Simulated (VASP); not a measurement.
**VASP inputs for GeSe (strained rocksalt)**

INCAR

```
NELM = 120
EDIFF = 1E-7
LCHARG = .FALSE.
NBANDS = 17
GGA = PE
LASPH = .TRUE.
SIGMA = 0.02
ENCUT = 520
ISIF = 2
LWAVE = .FALSE.
PREC = Accurate
IBRION = -1
LREAL = .FALSE.
NSW = 0
ISMEAR = -1
```

KPOINTS

```
KPOINTS created by Atomic Simulation Environment
0
Gamma
8 8 8
0 0 0
```

KPOINTS_OPT

```
special points
7
Reciprocal
0.0000000000 0.0000000000 0.0000000000 1
0.5000000000 0.0000000000 0.5000000000 1
0.6250000000 0.2500000000 0.6250000000 1
0.3750000000 0.3750000000 0.7500000000 1
0.5000000000 0.5000000000 0.5000000000 1
0.5000000000 0.2500000000 0.7500000000 1
-0.0157880000 -0.0120440000 0.4897460000 1
```

POSCAR

```
Ge Se
 1.0000000000000000
     0.0000000000000000    2.8108905653999998    2.8389994711000002
     2.8108905653999998    0.0000000000000000    2.8389994711000002
     2.8108905653999998    2.8108905653999998    0.0000000000000000
 Ge  Se
   1   1
Cartesian
  0.0000000000000000  0.0000000000000000  0.0000000000000000
  2.8108905653999998  2.8108905653999998  2.8389994711000002
```

VASP ran with the recommended PBE PAW datasets (20 valence electrons in the cell).

Problem. What does this run give?

Solution. gap between bands v and c 0.00 eV; least direct gap 0.00 eV; pressure 0.7 GPa.

Band v is the last that the valence electrons fill when counted band by band, and c is the next. Levels in eV from the top of v:

```
point    v−1      v     c   c+1
    Γ  -2.38  -2.26  3.81  4.08
    X  -4.24  -4.11  2.81  5.34
    K  -3.61  -3.03  3.44  3.54
    L  -2.08  -0.02  0.08  0.57
    W  -5.44  -0.96  1.08  5.36
```

The PBE single point behind this (2 atoms in its input) took 40 s (wall time) on one MPI rank of Intel Xeon Platinum 8488C. The command was `mpirun -np 1 vasp_std`. The host was shared with other jobs.
